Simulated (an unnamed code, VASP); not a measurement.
# MoS2: VASP beside the unnamed code, part 2 of 2

Wanted: the spread between two codes on one cell, functional and k mesh. The structure shown is the end of the unnamed-code relaxation below.

VASP 6.6.1 and the unnamed code.

So far: The starting structure; the unnamed code: relaxation, PBE with D3(BJ).

## (3) VASP: single point, PBE with D3(BJ)

Level of this step: PBE with D3(BJ), no spin polarisation; plane waves and PAW (Mo_sv, S) (VASP).

The same cell, functional, mesh and smearing now go to VASP, with its own data sets.

Lines of VASP's logs that name or quote its potential files are left out.

The input, INCAR:

```
SYSTEM = MoS2
PREC = Accurate
ENCUT = 500
EDIFF = 1E-06
NELM = 120
ISMEAR = -1
SIGMA = 0.02
LREAL = .FALSE.
ALGO = Normal
GGA = PE
IVDW = 12
NBANDS = 80
LASPH = .TRUE.
LORBIT = 11
LWAVE = .FALSE.
LCHARG = .FALSE.
ISIF = 2
GGA_COMPAT = .FALSE.
EFERMI = MIDGAP
KPAR = 4
```

The input, POSCAR:

```
MoS2
1.0
    3.1500425938      0.0000000000      0.0000000000
   -1.5750212969      2.7280169093      0.0000000000
    0.0000000000      0.0000000000     42.7782960000
Mo S
5 10
Direct
    0.6666666631      0.3333333369      0.2171889035
    0.3333333298      0.6666666702      0.3586172251
    0.6666666631      0.3333333369      0.5000000000
    0.3333333298      0.6666666702      0.6413827749
    0.6666666631      0.3333333369      0.7828110965
    0.3333333298      0.6666666702      0.1805332644
    0.3333333298      0.6666666702      0.2538067173
    0.3333333298      0.6666666702      0.4633992894
    0.6666666631      0.3333333369      0.3220161047
    0.3333333298      0.6666666702      0.5366007106
    0.6666666631      0.3333333369      0.3952177590
    0.3333333298      0.6666666702      0.7461932827
    0.6666666631      0.3333333369      0.6047822410
    0.3333333298      0.6666666702      0.8194667356
    0.6666666631      0.3333333369      0.6779838953
```

The input, KPOINTS:

```
Automatic mesh
0
Gamma
12 12 1
0 0 0
```

The projector-augmented-wave data sets are Mo_sv and S (PBE family, release 64).

Launch:

```sh
$ mpirun -np 4 vasp_std
```

Numbers of over 12 decimals in the logs are rounded to 6 here.

What it wrote:

```text
[banner, memory and clock lines left out]
running    4 mpi-ranks, on    1 nodes
 distrk:  each k-point on    1 cores,    4 groups
 distr:  one band on    1 cores,    1 groups

 POSCAR found type information on POSCAR MoS
 POSCAR found :  2 types and      15 ions
 LDA part: xc-table for (Slater+PW92), standard interpolation
 POSCAR, INCAR and KPOINTS ok, starting setup
 FFT: planning ... GRIDC
 FFT: planning ... GRID_SOFT
 FFT: planning ... GRID
 WAVECAR not read
 entering main loop
       N       E                     dE             d eps       ncg     rms          rms(c)
DAV:   1     0.118261378338E+04    0.11826E+04   -0.70521E+04  3560   0.144E+03
DAV:   2    -0.334785745138E+02   -0.12161E+04   -0.11797E+04  3632   0.376E+02
DAV:   3    -0.112934305024E+03   -0.79456E+02   -0.77923E+02  3776   0.848E+01
DAV:   4    -0.116058532401E+03   -0.31242E+01   -0.31047E+01  3984   0.158E+01
DAV:   5    -0.116174564012E+03   -0.11603E+00   -0.11577E+00  4080   0.290E+00    0.550E+01
DAV:   6    -0.110782883574E+03    0.53917E+01   -0.45845E+01  3304   0.244E+01    0.210E+01
DAV:   7    -0.110042405577E+03    0.74048E+00   -0.21343E+01  3352   0.166E+01    0.132E+01
DAV:   8    -0.108922456406E+03    0.11199E+01   -0.42277E+00  3680   0.778E+00    0.481E+00
DAV:   9    -0.108984740627E+03   -0.62284E-01   -0.58846E-01  3984   0.223E+00    0.259E+00
DAV:  10    -0.108936665917E+03    0.48075E-01   -0.19899E-01  3544   0.171E+00    0.670E-01
DAV:  11    -0.108937499781E+03   -0.83386E-03   -0.15375E-02  4008   0.423E-01    0.396E-01
DAV:  12    -0.108936936080E+03    0.56370E-03   -0.16267E-03  3784   0.156E-01    0.216E-01
DAV:  13    -0.108936861924E+03    0.74156E-04   -0.23339E-04  3704   0.495E-02    0.163E-01
DAV:  14    -0.108936800295E+03    0.61630E-04   -0.12155E-04  3728   0.335E-02    0.109E-01
[...]
DAV:  20    -0.108936990637E+03   -0.27922E-04   -0.25622E-06  2344   0.336E-03    0.215E-03
DAV:  21    -0.108936999697E+03   -0.90603E-05   -0.58710E-07  2200   0.171E-03    0.191E-03
DAV:  22    -0.108937004692E+03   -0.49952E-05   -0.11396E-07  1912   0.864E-04    0.170E-03
DAV:  23    -0.108937022230E+03   -0.17538E-04   -0.59646E-07  2160   0.110E-03    0.111E-03
DAV:  24    -0.108937025046E+03   -0.28159E-05   -0.64443E-08  1912   0.510E-04    0.999E-04
DAV:  25    -0.108937028384E+03   -0.33376E-05   -0.54241E-08  1920   0.412E-04    0.720E-04
DAV:  26    -0.108937033126E+03   -0.47429E-05   -0.22167E-07  2072   0.719E-04    0.522E-04
DAV:  27    -0.108937033310E+03   -0.18310E-06   -0.17600E-08  1856   0.303E-04
   1 F= -.11512655E+03 E0= -.11512655E+03  d E =-.927103E-11
```

Parts of OUTCAR (step 3):

```text
ion  position               nearest neighbor table
   1  0.667  0.333  0.217-   7 2.40   7 2.40   7 2.40   6 2.40   6 2.40   6 2.40
   2  0.333  0.667  0.359-  11 2.40  11 2.40  11 2.40   9 2.40   9 2.40   9 2.40
   3  0.667  0.333  0.500-   8 2.40  10 2.40   8 2.40  10 2.40   8 2.40  10 2.40
   4  0.333  0.667  0.641-  13 2.40  13 2.40  13 2.40  15 2.40  15 2.40  15 2.40
   5  0.667  0.333  0.783-  12 2.40  12 2.40  12 2.40  14 2.40  14 2.40  14 2.40
   6  0.333  0.667  0.181-   1 2.40   1 2.40   1 2.40
   7  0.333  0.667  0.254-   1 2.40   1 2.40   1 2.40
   8  0.333  0.667  0.463-   3 2.40   3 2.40   3 2.40
   9  0.667  0.333  0.322-   2 2.40   2 2.40   2 2.40
  10  0.333  0.667  0.537-   3 2.40   3 2.40   3 2.40
  11  0.667  0.333  0.395-   2 2.40   2 2.40   2 2.40
  12  0.333  0.667  0.746-   5 2.40   5 2.40   5 2.40
  13  0.667  0.333  0.605-   4 2.40   4 2.40   4 2.40
  14  0.333  0.667  0.819-   5 2.40   5 2.40   5 2.40
  15  0.667  0.333  0.678-   4 2.40   4 2.40   4 2.40

  LATTYP: Found a hexagonal cell.
 ALAT       =     3.1500425938
 C/A-ratio  =    13.5802277989

 Subroutine GETGRP returns: Found 12 space group operations
 (whereof 12 operations were pure point group operations)

The static configuration has the point symmetry D_3h.

 Found     19 irreducible k-points:

   k-points           NKPTS =     19   k-points in BZ     NKDIM =     19   number of bands    NBANDS=     80

   dimension x,y,z NGX =    24 NGY =   24 NGZ =  320
   dimension x,y,z NGXF=    48 NGYF=   48 NGZF=  640

   ENCUT  =  500.0 eV  36.75 Ry    6.06 a.u.   5.74  5.74 77.99*2*pi/ulx,y,z

   NELECT =     130.0000    total number of electrons

 k-points in reciprocal lattice and weights: Automatic mesh
   0.00000000  0.00000000  0.00000000       0.007
   0.08333333  0.00000000  0.00000000       0.042
   0.16666667  0.00000000  0.00000000       0.042
   0.25000000  0.00000000  0.00000000       0.042
   0.33333333  0.00000000  0.00000000       0.042
   0.41666667  0.00000000  0.00000000       0.042
   0.50000000  0.00000000  0.00000000       0.021
   0.08333333  0.08333333  0.00000000       0.042
   0.16666667  0.08333333  0.00000000       0.083
[...]
0.33333333  0.25000000  0.00000000       0.083
   0.33333333  0.33333333  0.00000000       0.014

 average (electrostatic) potential at core
       1 -78.1817       2 -78.1830       3 -78.1831       4 -78.1830       5 -78.1817
       6 -87.9123       7 -87.9333       8 -87.9404       9 -87.9404      10 -87.9404
      11 -87.9402      12 -87.9333      13 -87.9402      14 -87.9123      15 -87.9404

 E-fermi :   4.4944

 k-point     1 :       0.0000    0.0000    0.0000
  band No.  band energies     occupation
    ...
     61       2.9515      2.00000
     62       3.4158      2.00000
     63       3.7241      2.00000
     64       3.9312      2.00000
     65       4.0481      2.00000
     66       6.1793      0.00000
     67       6.1794      0.00000
     68       6.1831      0.00000
     69       6.1831      0.00000
     70       6.1936      0.00000
    ...

 k-point     2 :       0.0833    0.0000    0.0000
  band No.  band energies     occupation
    ...
     61       2.9598      2.00000
     62       3.3782      2.00000
     63       3.6105      2.00000
     64       3.7576      2.00000
     65       3.8355      2.00000
     66       6.0734      0.00000
     67       6.0803      0.00000
     68       6.0883      0.00000
     69       6.0966      0.00000
     70       6.1064      0.00000
    ...

 k-point     3 :       0.1667    0.0000    0.0000
  band No.  band energies     occupation
    ...
     61       2.8764      2.00000
     62       3.0891      2.00000
     63       3.1869      2.00000
     64       3.2310      2.00000
     65       3.2459      2.00000
     66       5.5781      0.00000
     67       5.6459      0.00000
     68       5.7500      0.00000
     69       5.8604      0.00000
     70       5.9139      0.00000
    ...

 Edisp (eV)   -6.18952

  Total      -0.16265    -0.16265    -0.30290     0.00000     0.00000     0.00000
  in kB      -0.70889    -0.70889    -1.32013     0.00000     0.00000     0.00000
  external pressure =       -0.91 kB  Pullay stress =        0.00 kB

  energy-cutoff  :      500.00
  volume of cell :      367.61
      direct lattice vectors                 reciprocal lattice vectors
     3.150042594  0.000000000  0.000000000     0.317456025  0.183283321  0.000000000
    -1.575021297  2.728016909  0.000000000     0.000000000  0.366566643  0.000000000
     0.000000000  0.000000000 42.778296000     0.000000000  0.000000000  0.023376340

 POSITION                                       TOTAL-FORCE (eV/Angst)
 -----------------------------------------------------------------------------------
      1.57502      0.90934      9.29097        -0.000000      0.000000     -0.001418
     -0.00000      1.81868     15.34103        -0.000000      0.000000      0.000920
      1.57502      0.90934     21.38915        -0.000000      0.000000      0.000000
     -0.00000      1.81868     27.43726        -0.000000      0.000000     -0.000920
      1.57502      0.90934     33.48732        -0.000000      0.000000      0.001418
     -0.00000      1.81868      7.72291         0.000000     -0.000000      0.011298
     -0.00000      1.81868     10.85742         0.000000     -0.000000     -0.013413
     -0.00000      1.81868     19.82343         0.000000      0.000000      0.014437
      1.57502      0.90934     13.77530         0.000000     -0.000000      0.015393
     -0.00000      1.81868     22.95486        -0.000000      0.000000     -0.014437
      1.57502      0.90934     16.90674         0.000000     -0.000000     -0.013715
     -0.00000      1.81868     31.92088         0.000000     -0.000000      0.013413
      1.57502      0.90934     25.87155         0.000000     -0.000000      0.013715
     -0.00000      1.81868     35.05539         0.000000      0.000000     -0.011298
      1.57502      0.90934     29.00300         0.000000     -0.000000     -0.015393
 -----------------------------------------------------------------------------------
    total drift:                                0.000233     -0.000135      0.000000

  FREE ENERGIE OF THE ION-ELECTRON SYSTEM (eV)
  ---------------------------------------------------
  free  energy   TOTEN  =      -115.1265484223 eV

  energy  without entropy=     -115.1265484223  energy(sigma->0) =     -115.12654842

 total charge
# of ion       s       p       d       tot
------------------------------------------
    1        2.293   6.225   3.961  12.479
    2        2.294   6.225   3.964  12.483
    3        2.294   6.225   3.964  12.483
    4        2.294   6.225   3.964  12.483
    5        2.293   6.225   3.961  12.479
    6        1.364   2.344   0.000   3.707
    7        1.366   2.343   0.000   3.709
    8        1.366   2.343   0.000   3.709
    9        1.366   2.343   0.000   3.709
   10        1.366   2.343   0.000   3.709
   11        1.366   2.343   0.000   3.709
   12        1.366   2.343   0.000   3.709
   13        1.366   2.343   0.000   3.709
   14        1.364   2.344   0.000   3.707
   15        1.366   2.343   0.000   3.709
--------------------------------------------------
tot         25.120  54.555  19.815  99.490

[... 3 further parts left out ...]
```

This run has no spin polarisation, so a moment on Mo, if there is one, isn't seen.

## (4) Side by side

Known differences besides the potentials themselves: the cutoff is 600 eV in the unnamed code and 500 eV in VASP; the unnamed code's pressure holds a Pulay correction, VASP's none. Total energies have different zeros and are not compared.

Both answers:

```csv
quantity,unnamed code,VASP,difference
pressure (GPa),0.00,-0.09,+0.09
gap on the k mesh (eV),0.878,0.893,-0.015
```

The largest component of a force difference here is 13 meV/Å. A gap on the mesh is an upper bound, since the band edges may lie between its points. Where the cell holds vacuum, a pressure given here is an average over it and none of the material.

## (5) Outcome

```yaml
difference_in_gap_on_the_k_mesh_single_point_pbe_with_d3_bj: -0.015 eV
r_m_s_force_difference_single_point_pbe_with_d3_bj: 6.0 meV/Å
```

The r.m.s. force difference is 6.0 meV/Å (single point, PBE with D3(BJ)), within the 12 meV/Å picked in this series as the mark of a large difference. How closely two codes agree says nothing of how well the functional describes the real material.

[Lines on the potential files, build, host, timing and source positions are cut from VASP's logs without a mark.]

[Logs are printed without paths, hosts, clocks, repeated set-up lines and the standing remarks that a program may print on its own settings, such as how far it seeks lower states.]

[Hosts, paths, dates, database ids (printed as entryN), source tags and the programs' standing remarks are cut or masked in the printed files.]

[VASP runs that did not converge can be left out without a line of their own.]
